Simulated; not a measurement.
# Polymorphs of Ba3Mg

Method: DFT PBE, scalar-relativistic, plane waves, PAW. All cells share a 420 eV cutoff and Γ-centred k meshes spaced at most about 0.3 Å⁻¹ (about 0.25 or finer for metals, 2π included). No spin polarisation.

The zero of energy is the elements' standard structures at the same level; no fitted shifts are applied.

All energies are static (0 K, no zero-point motion). The comparison covers the computed candidates alone.

Invented guesses were relaxed alike, and ends that match in structure were merged. ΔE counts from the first row. Coordination counts all near atoms (those within 1.25 times the shortest distance at each site). The ends were matched against large subsets of the Crystallography Open Database and the Materials Project, so a missing match doesn't prove that a structure is unreported.

```
#                  reached from           type and space group  atoms  Å³/atom  coordination  ΔE (meV/atom)  gap on mesh (eV)  in databases
1     Cu3Au (L1_2) type (Pm-3m)  Cu3Au (L1_2), Pm-3m (No. 221)      4     50.4  Ba 12, Mg 12              0              0.00      no match
2  ordered superstructure of sc                Im-3m (No. 229)      4     50.9    Ba 6, Mg 6            244              0.00      no match
3             ReO3 type (Pm-3m)          ReO3, Pm-3m (No. 221)      4     85.0    Ba 2, Mg 6            333              0.00      no match
```

The lowest: Space group Pm-3m (No. 221), cubic, a = 5.865 Å. Ba has 4 Mg at 4.15 Å and 8 Ba at 4.15 Å; around Mg lie 12 Ba at 4.15 Å. Its energy over the elements is +0.06 eV/atom. It can't be a ground state, since the elements alone are lower. An observed structure of this formula, if there is one, may be missing.

```cif
data_structure
_symmetry_space_group_name_H-M 'P 1'
_symmetry_Int_Tables_number 1
_cell_length_a 5.8646
_cell_length_b 5.8646
_cell_length_c 5.8646
_cell_angle_alpha 90.000
_cell_angle_beta 90.000
_cell_angle_gamma 90.000
_cell_volume 201.70
loop_
_atom_site_label
_atom_site_type_symbol
_atom_site_fract_x
_atom_site_fract_y
_atom_site_fract_z
_atom_site_occupancy
Ba1 Ba 0.00000 0.50000 0.50000 1
Ba2 Ba 0.50000 0.00000 0.50000 1
Ba3 Ba 0.50000 0.50000 0.00000 1
Mg1 Mg 0.00000 0.00000 0.00000 1
```

The second: Space group Im-3m (No. 229), cubic, a = 7.414 Å. Around Ba lie 2 Mg at 3.71 Å and 4 Ba at 3.71 Å; Mg has 6 Ba at 3.71 Å. Counting all near atoms, the first has Ba 12, Mg 12 and the second has Ba 6, Mg 6. Cells relaxed within their symmetry can be saddle points.

```
Ba Mg
1.0
    -3.70719    3.70719    3.70719
     3.70719   -3.70719    3.70719
     3.70719    3.70719   -3.70719
Ba Mg
3 1
Direct
  0.50000 0.50000 0.00000
  0.50000 0.00000 0.50000
  0.00000 0.50000 0.50000
  0.00000 0.00000 0.00000
```

Some types were kept out of the candidates beforehand, so the set may lack a known form.
